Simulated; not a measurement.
**Equation of state of phosphorus, black phosphorus**

Computed with DFT, PBE, plane waves (420 eV) with PAW, scalar-relativistic.

The cell is scaled uniformly from the relaxed one, with fractional coordinates and shape fixed. Energies are extrapolated to zero smearing, pressures are those at the given smearing. Because the bonds are stretched with the cell, B₀ of this curve lies above the true bulk modulus of such a structure. Magnetic state: spin not included.

```tsv
V (Å³/atom)	E − E₀ (meV/atom)	P (GPa)
18.639	81.0	11.51
19.486	33.0	6.79
20.333	7.5	2.99
21.180	0.0	-0.07
22.028	7.1	-2.55
22.875	26.1	-4.55
23.722	54.6	-6.17
```

(1) Fit a third-order Birch-Murnaghan equation.

Results:

(1) V₀ = 21.16 Å³/atom, B₀ = 69 GPa, B₀′ = 4.3.

Cost: 7 timed runs behind this (PBE equation of state; inputs of 4 atoms) needed 6.6 to 9.5 s of wall time each (median 8.7 s), on one thread (processor not recorded). The program was a development build.
